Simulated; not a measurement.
# An added H started as a split pair with a Sr atom in rocksalt SrO, 65 atoms, charge 0

All numbers come from an electronic-structure code (PAW, plane waves, no spin–orbit coupling) at the single k point (¼, ¼, ¼) without its symmetry partners. The atoms were relaxed with PBEsol in a fixed cell; other functionals are single points on those atoms unless said otherwise. The valence top and gap of the host come from its small cell on a dense mesh, with the band extrema sought between the mesh points, lined up by the mean potential, PBEsol gap 3.20 eV, HSE06 gap 4.79 eV.

Cell: a = 10.245 Å, b = 10.245 Å, c = 10.245 Å, α = 90.00°, β = 90.00°, γ = 90.00°.

Nearest atoms after relaxation, from the placed atom (for vacancies from the middle of the vacant sites): Sr at 2.25 Å, Sr at 2.25 Å, Sr at 2.26 Å, Sr at 2.26 Å, O at 2.28 Å, O at 2.28 Å, O at 2.29 Å, O at 2.29 Å.

Chemical potentials μ are those of reference phases of the elements at zero temperature by the same functional (the usual solids, diamond for C, grey Sn, and the molecules H2, N2, O2, F2, Cl2, Br2 and S8).

```tsv
functional	E(defect) − E(host) − Σ nμ + q·E_VBM (eV)	monopole (eV)	alignment (eV)	formation energy at E_F = VBM (eV)	moment (μB)	wall time, shared host
PBEsol	2.29	0.00	0.00	2.29	1.0	22 s on NVIDIA GB300 (relaxation)
HSE06	2.73	0.00	0.00	2.73	1.0	51 s on NVIDIA GB300
```

HSE06 one-electron levels near the gap (the ten most localised at most), from the host's valence top:

```
level (eV)  spin  filling  atoms sharing it  element of the atom with most weight
     -0.28    up     1.00              21.3                                spread
     -0.27  down     1.00              22.4                                spread
     -0.27  down     1.00              22.6                                spread
     -0.25  down     1.00               5.4                                     O
     -0.24  down     1.00              17.8                                     O
     -0.24  down     1.00              17.9                                     O
     -0.14  down     1.00              12.6                                     O
     -0.13  down     1.00              12.3                                     O
      0.65    up     1.00               6.7                                     H
      3.08  down     0.00               4.2                                     H
```

All elements are taken at their own reference at once; growth conditions shift these energies, within the limits that competing phases set.

One k point and a cell of this size can leave errors of several tenths of an eV in such numbers.
